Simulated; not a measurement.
# CoN: all-electron results

```
Co N
1.0
     0.00000    2.12391    2.12391
     2.12391    0.00000    2.12391
     2.12391    2.12391    0.00000
Co N
1 1
Cartesian
  0.0000 0.0000 0.0000
  1.0620 1.0620 1.0620
```

Atom numbers follow the list: Co1, N2.

Conventional cell: a = 4.248 Å, b = 4.248 Å, c = 4.248 Å, α = 90.00°, β = 90.00°, γ = 90.00°. Co (atom 1) has 4 N at 1.84 Å as nearest neighbours. Around N (atom 2) lie 4 Co at 1.84 Å.

The cell was built from the zincblende type and relaxed in the same program, and has space group F-43m; it needn't be a known or the stable phase.

Levels of theory: DFT, PBE, all-electron LAPW, scalar-relativistic; DFT, PBE, PAW with the program's default frozen-core files, scalar-relativistic.

For LAPW: a Γ-centred 16×16×16 k mesh, Fermi–Dirac smearing of 0.03 eV, basis error target 0.5 meV/atom, spin-polarised from start moments Co1 2 μB (the moments died away, and the run ended non-magnetic). PAW takes a cutoff of 420 eV at this cell. The runs share mesh, smearing and spin set-up. Values come from LAPW unless marked.

```yaml
Band_gap: "none: bands cross the Fermi level, a metal"
Density_of_states_at_the_Fermi_level_0.2_eV_bin: 1.53 states/eV per cell
Löwdin_charges_with_0.14_e_of_the_cell_spilling_out_of_the_atomic_basis_so_their_sizes_and_signs_hang_on_that_basis: Co1 0.95, N2 -0.81 e
Bader_charges_from_the_PAW_run: Co1 +1.01, N2 -1.01 e
Volume_per_atom: 64.7 bohr³
Pressure_at_this_cell: -0.07 GPa
```

Cost: of two timed runs behind this (inputs of 2 atoms), the shorter took 33 s of wall time and the longer 2.2 min, on one thread (processor not recorded). The program was a development build.
